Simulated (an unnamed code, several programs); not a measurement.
Zn4SO3, ordered on the rocksalt lattice (Pm-3m) with 8 atoms a cell, relaxed with r2SCAN in the unnamed code (plane waves, PAW): space group Pm-3m (No. 221), cubic; conventional cell a = 4.498 Å, 11.38 Å³ an atom. O is surrounded by 6 Zn at 2.25 Å; Zn is surrounded by 4 O at 2.25 Å and 2 S at 2.25 Å; S is surrounded by 6 Zn at 2.25 Å; Zn is surrounded by 6 O at 2.25 Å. The cell was then scaled with its shape and fractional coordinates held. These are computed values for a spin-unpolarised cell that may be hypothetical; none is a measurement.

```csv
V (Å³/atom),E (meV/atom)
10.696,22.10
11.038,5.22
11.379,0.00
12.062,17.79
```

Question: Pass a cubic E = c₀ + c₁u + c₂u² + c₃u³, with u = V − 11.294 Å³, through these points.

Answer: c₀ = 0.31, c₁ = -7.341, c₂ = 44.523, c₃ = -6.9300 (meV and Å³).

Question: Where is the minimum, and what bulk modulus follows?

Answer: dE/du = 0 at u = +0.084, so V₀ = 11.38 Å³. B = V₀ d²E/dV² = 11.38 × (2c₂ + 6c₃u) = 11.38 × 85.549 = 973 meV/Å³, and 1 meV/Å³ is 0.16022 GPa: 156 GPa. A third-order Birch-Murnaghan fit to all five points gives 11.38 Å³ and 155 GPa.

Question: Predict the energy and the pressure at the withheld volume, 11.720 Å³.

Answer: With u = +0.426: E ≈ 4.73 meV and P = −dE/dV ≈ -4.30 GPa. The run gives 4.70 meV and, from its stress, -4.28 GPa.

Timing: 5 of the runs behind this (r2SCAN single point; inputs of 8 atoms) took 13 to 14 s of wall time each (median 13 s), on 2 threads of Arm Neoverse N1. Launch command: `dft run input.yaml --threads 2 --pin off --max-ram 3686MiB --backend cpu --events-out ev --progress --plain --runs-dir out`. The hosts were shared, so the times are rough. The unnamed code was a development build.
